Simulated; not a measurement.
# Structure optimisation: caesium, hcp

All numbers below come from an electronic-structure code, DFT, PBE, plane waves (420 eV) with PAW, scalar-relativistic.

k-point mesh 7×7×4, Fermi-Dirac smearing 0.1 eV, no spin polarisation. Cell and atoms relax.

Starting structure:

```
CELL_PARAMETERS angstrom
5.38548 0.00000 0.00000
-2.69274 4.66396 0.00000
0.00000 0.00000 8.79448
ATOMIC_POSITIONS crystal
Cs 0.33333 0.66667 0.25000
Cs 0.66667 0.33333 0.75000
```

Task: What cell does the relaxation end in?

Result: P6_3/mmc with a = 5.481 Å, c = 8.982 Å (c/a = 1.639); 116.84 Å³ per atom against 110.45 at the start (5.8 %).

Task: How much energy does the relaxation gain?

Result: 2.6 meV per atom.

Run time: the PBE relaxation behind this (2 atoms in its input) took 23 s (wall time) on one thread (processor not recorded). The program was a development build.
